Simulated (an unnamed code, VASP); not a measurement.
## Two plane-wave programs on CsH

```
Cs H
1.0
     0.00000    3.49517    3.41758
     3.49517    0.00000    3.41758
     3.49517    3.49517    0.00000
Cs H
1 1
Cartesian
  0.0000 0.0000 0.0000
  1.7476 1.7476 1.7088
```

Change from the starting cell: uniaxial_z strain -2.2%.

Alike in both runs: task single point; functional PBE; k mesh 6 × 6 × 6; occupations fermi-dirac, width 0.02 eV; no spin polarisation.

|  | VASP | unnamed code |
| --- | --- | --- |
| version | VASP 6.6.1 | unnamed code |
| potentials or method | VASP PAW PBE potentials, release 64 (Cs_sv, H) | plane waves, PAW |
| plane-wave cutoff (eV) | 520 | 420 |
| valence electrons in the cell | 10 | 10 |

|  | VASP | unnamed code | unnamed code less VASP |
| --- | --- | --- | --- |
| gap on the k mesh at the Fermi level (eV) | 2.85 | 2.85 | +0.003 |
| pressure (GPa) | 0.2 | 0.2 | 0.00 |

Caveats: spin-orbit coupling is left out, which moves the levels of the heavy elements. A k mesh can miss the band edges.

Run times:

|  | VASP | unnamed code |
| --- | --- | --- |
| wall time | not given | 2.2 s |
| run on | 1 core | 4 threads |
| processor | AMD EPYC 7R43 (Zen 3) | Arm Neoverse N1 |
| launch command | `mpirun -np 1 vasp_std > vasp.out` | `dft run input.yaml --threads 4 --pin off --max-ram 3686MiB --backend cpu --events-out ev --progress --plain --runs-dir out` |

Each run was timed once on a shared host, so it is rough. A run may also have computed things that aren't shown. The unnamed code was a development build.
